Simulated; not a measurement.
This guess for Si2Sn3 is about to be relaxed.

```yaml
crystal:
  lattice:
    - [-1.76000, 1.76000, 8.80000]
    - [1.76000, -1.76000, 8.80000]
    - [1.76000, 1.76000, -8.80000]
  atoms:
    - { symbol: Si, position: [0.20000, 0.20000, 0.00000] }
    - { symbol: Si, position: [0.80000, 0.80000, 0.00000] }
    - { symbol: Sn, position: [0.00000, 0.00000, 0.00000] }
    - { symbol: Sn, position: [0.40000, 0.40000, 0.00000] }
    - { symbol: Sn, position: [0.60000, 0.60000, 0.00000] }
```

Method: DFT PBE, scalar-relativistic, plane waves, PAW. Cutoff 420 eV, Gaussian smearing, Γ-centred meshes. Cell and atoms relax first on a coarse mesh, the cell is then made exact in the group found at 0.06 to 0.08 Å, and last on a converged mesh; the steps can't lower the symmetry of their start. No spin polarisation.

A guess keeps its type if space group and coordination stay and the shape of the cell changes little (axis ratios within about 15 %, angles within 6°); the volume may change.

Task: Will the relaxed cell still be of the starting type?

Result: It doesn't keep its type. The symmetry stays I4/mmm (No. 139). The volume per atom grows by 13.6 %, from 21.8 to 24.8 Å³. The shortest distance goes from 3.05 Å (Si–Sn, Si–Si and Sn–Sn) to 2.46 Å (Si–Si). The ratio c/a of the conventional cell changes by a factor of 1.26. Counting neighbours within 15 % of an atom's shortest distance, the start has Si 8, Sn 8 and the end Si 5, Sn 1/12. In detail, at the end around Si lie 4 Si at 2.46 Å and 1 Sn at 2.71 Å; around Sn on a site of symmetry 4/mmm lie 12 Sn at 3.40 Å; Sn on a site of symmetry 4mm has 1 Si at 2.71 Å and 8 Sn at 3.40 Å.

```cif
data_structure
_symmetry_space_group_name_H-M 'I4/mmm'
_symmetry_Int_Tables_number 139
_cell_length_a 3.3972
_cell_length_b 3.3972
_cell_length_c 21.4597
_cell_angle_alpha 90.000
_cell_angle_beta 90.000
_cell_angle_gamma 90.000
_cell_volume 247.66
loop_
_atom_site_label
_atom_site_type_symbol
_atom_site_symmetry_multiplicity
_atom_site_Wyckoff_symbol
_atom_site_fract_x
_atom_site_fract_y
_atom_site_fract_z
_atom_site_occupancy
Si1 Si 4 e 0.00000 0.00000 0.26185 1
Sn1 Sn 2 a 0.00000 0.00000 0.00000 1
Sn2 Sn 4 e 0.00000 0.00000 0.38811 1
```

Formation energies are uncorrected and refer to the elements' standard structures at the same level. The references include grey tin.

Task: At what energy does it end?

Result: +0.25 eV/atom. A positive value: parting into the elements would lower its energy.

The last run used a 12×12×12 mesh for its 5-atom cell and Gaussian smearing of 0.10 eV. A structure relaxed within its symmetry needn't be a true minimum. Another cell of the same search, in R-3m, lies 93 meV/atom lower, so this cell isn't the stable form at this level.

In counts of neighbours, a slash parts the counts of unlike sites.

Cost: 3 of the runs behind this (PBE cell relaxation; inputs of 5 to 10 atoms) took 72 s to 3.1 min of wall time each, on 1 to 4 threads of Arm Neoverse V2 or Intel Xeon Platinum 8488C (Sapphire Rapids). Launch command of the longest: `dft run input.yaml --threads 1 --pin off --max-ram 2560MiB --backend cpu --events-out ev --progress --plain --runs-dir out`. The hosts were shared, and the program was a development build.
